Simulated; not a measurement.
K3As built on the BiF3 prototype, relaxed with r2SCAN: 8 runs, each a construction of maximally localised Wannier functions. The symmetry is Fm-3m (No. 225, cubic); a = 8.054 Å in the conventional setting, 32.66 Å³ an atom. K has 4 K at 3.49 Å and 4 As at 3.49 Å; K has 8 K at 3.49 Å and 6 As at 4.03 Å; As has 14 K at 3.49–4.03 Å. Note: simulated data, non-magnetic, for a generated structure that need not be the stable one.

```
K As
1.0
     0.00000    4.02715    4.02715
     4.02715    0.00000    4.02715
     4.02715    4.02715    0.00000
K As
3 1
Direct
  0.25000 0.25000 0.25000
  0.75000 0.75000 0.75000
  0.50000 0.50000 0.50000
  0.00000 0.00000 0.00000
```

Windows count from the top of the filled bands; a dash means that no such window was set (without an outer window there is no disentanglement). Rows marked drawn have settings drawn at random (some not listed).

```json
{"functional": "PBE", "SCF mesh": "4×4×4", "trial orbitals": "As s, As p", "functions": "4", "mesh": "4×4×4", "window (eV)": "–", "frozen (eV)": "–", "settings": "drawn", "Ω total (Å²)": "11.69", "Ω invariant (Å²)": "10.13", "largest spread (Å²)": "2.92", "least projectability": "0.80", "interpolation miss of the model's filled bands (eV, to the nearest computed level)": "0.118"}
{"functional": "PBE", "SCF mesh": "4×4×4", "trial orbitals": "As s, As p", "functions": "4", "mesh": "6×6×6", "window (eV)": "–", "frozen (eV)": "–", "settings": "chosen", "Ω total (Å²)": "12.55", "Ω invariant (Å²)": "10.96", "largest spread (Å²)": "3.14", "least projectability": "0.77", "interpolation miss of the model's filled bands (eV, to the nearest computed level)": "0.044"}
{"functional": "PBE", "SCF mesh": "4×4×4", "trial orbitals": "As p", "functions": "3", "mesh": "4×4×4", "window (eV)": "–", "frozen (eV)": "–", "settings": "chosen", "Ω total (Å²)": "11.39", "Ω invariant (Å²)": "11.18", "largest spread (Å²)": "3.80", "least projectability": "0.80", "interpolation miss of the model's filled bands (eV, to the nearest computed level)": "0.118"}
{"functional": "r2SCAN", "SCF mesh": "4×4×4", "trial orbitals": "As s, As p", "functions": "4", "mesh": "4×4×4", "window (eV)": "–", "frozen (eV)": "–", "settings": "chosen", "Ω total (Å²)": "11.04", "Ω invariant (Å²)": "9.51", "largest spread (Å²)": "2.76", "least projectability": "0.84", "interpolation miss of the model's filled bands (eV, to the nearest computed level)": "0.072"}
{"functional": "r2SCAN", "SCF mesh": "4×4×4", "trial orbitals": "As p", "functions": "3", "mesh": "4×4×4", "window (eV)": "–", "frozen (eV)": "–", "settings": "chosen", "Ω total (Å²)": "10.76", "Ω invariant (Å²)": "10.61", "largest spread (Å²)": "3.59", "least projectability": "0.84", "interpolation miss of the model's filled bands (eV, to the nearest computed level)": "0.073"}
{"functional": "HSE06", "SCF mesh": "4×4×4", "trial orbitals": "As s, As p", "functions": "4", "mesh": "4×4×4", "window (eV)": "–", "frozen (eV)": "–", "settings": "chosen", "Ω total (Å²)": "11.10", "Ω invariant (Å²)": "9.55", "largest spread (Å²)": "2.77", "least projectability": "0.84", "interpolation miss of the model's filled bands (eV, to the nearest computed level)": "–"}
{"functional": "PBE", "SCF mesh": "4×4×4", "trial orbitals": "As s, As p (loose tolerance)", "functions": "4", "mesh": "4×4×4", "window (eV)": "–", "frozen (eV)": "–", "settings": "drawn", "Ω total (Å²)": "11.69", "Ω invariant (Å²)": "10.13", "largest spread (Å²)": "2.92", "least projectability": "0.80", "interpolation miss of the model's filled bands (eV, to the nearest computed level)": "0.118"}
{"functional": "PBE", "SCF mesh": "4×4×4", "trial orbitals": "As p (loose tolerance)", "functions": "3", "mesh": "4×4×4", "window (eV)": "–", "frozen (eV)": "–", "settings": "drawn", "Ω total (Å²)": "11.39", "Ω invariant (Å²)": "11.18", "largest spread (Å²)": "3.80", "least projectability": "0.80", "interpolation miss of the model's filled bands (eV, to the nearest computed level)": "0.118"}
```

Spin-orbit coupling is left out.

Timing: 8 timed runs behind this (inputs of 4 atoms) took 2.4 to 74 s of wall time each (median 3 s), on 4 threads of Arm Neoverse V1. Launch command: `dft run input.yaml --threads 4 --pin off --max-ram 3686MiB --backend cpu --events-out ev --progress --plain --runs-dir out`. The hosts were shared, so the times are rough. The program was a development build.
